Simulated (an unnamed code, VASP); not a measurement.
CuO: VASP beside the unnamed code

INCAR

```
PREC = Accurate
ENCUT = 520
EDIFF = 1E-6
ISMEAR = -1
SIGMA = 0.05
LREAL = F
LASPH = T
NELM = 80
ALGO = Normal
ISIF = 2
LWAVE = F
LCHARG = F
GGA = PE
NBANDS = 16
```

Contents of KPOINTS:

```
regular mesh
0
Gamma
  10 10 10
```

The input POSCAR:

```
CuO
1.0
    2.5525506100      0.0000000000      0.0000000000
    0.0000000000      2.5525506100      0.0000000000
    0.0000000000      0.0000000000      2.5525506100
Cu O
1 1
Direct
    0.0128940000      0.0027470000     -0.0036670000
    0.4837610000      0.5022690000      0.5003640000
```

input.yaml

```yaml
crystal:
  lattice:
    - [2.55255061, 0.0, 0.0]
    - [0.0, 2.55255061, 0.0]
    - [0.0, 0.0, 2.55255061]
  atoms:
    - { symbol: Cu, position: [0.012894, 0.002747, -0.003667] }
    - { symbol: O, position: [0.483761, 0.502269, 0.500364] }
hamiltonian:
  xc: pbe
  pseudopotentials: { kind: paw }
kpoints:
  mp_grid: { grid: [10, 10, 10] }
scf:
  occupations: { method: fermi_dirac, width: 0.05 }
output:
  forces: true
  stress: true
  eigenvalues: true
  write_density: true
  write_potential: true
  elf: true
  volumetric_format: npy
```

Change from the starting cell: atoms moved at random, drawn with an rms of 0.05 Å.

Alike in both runs: task single point; functional PBE; k mesh 10 × 10 × 10; occupations fermi-dirac, width 0.05 eV; no spin polarisation.

```csv
,VASP,unnamed code
version,VASP 6.6.1,unnamed code
potentials or method,"VASP PAW PBE potentials, release 64 (Cu, O)",unnamed-code PAW
plane-wave cutoff (eV),520,420
valence electrons in the cell,17,25
```

|  | VASP | unnamed code | unnamed code less VASP |
| --- | --- | --- | --- |
| gap on the k mesh at the Fermi level (eV) | none | none | - |
| pressure (GPa) | 21.6 | 21.4 | -0.24 |
| largest component of the traceless stress (GPa) | 0.15 | 0.14 | -0.009 |
| rms of the force components (eV/Å) | 0.113 | 0.105 | -0.0080 |

Atom by atom the forces differ by 0.008 eV/Å (rms over components). A gap of «none» marks a metal or a gap that the smearing closes. The two sets of potentials don't hold the same shells in valence.

Caveats: an odd number of electrons without spin polarisation forces a metal; a magnetic or distorted state may lie lower; the run has no spin polarisation; semilocal functionals often make such compounds metallic where correlation or magnetic order opens a gap, which also shifts bond lengths; so large a pressure means that the cell lies far from this level's equilibrium, or that cutoff or potentials fall short (VASP); the pressure holds a Pulay correction of +0.9 GPa for the finite cutoff (unnamed code).

How long it took:

- unnamed code: 17 s of wall time on 2 threads of an AMD EPYC (Zen 3), started by `dft run input.yaml --threads 2 --pin off --max-ram 5632MiB --backend cpu --events-out ev --progress --plain --runs-dir out`.

Each time is that of a single run on a host shared with other jobs, which can slow it. A time includes anything else that the run computed. The unnamed code was a development build.
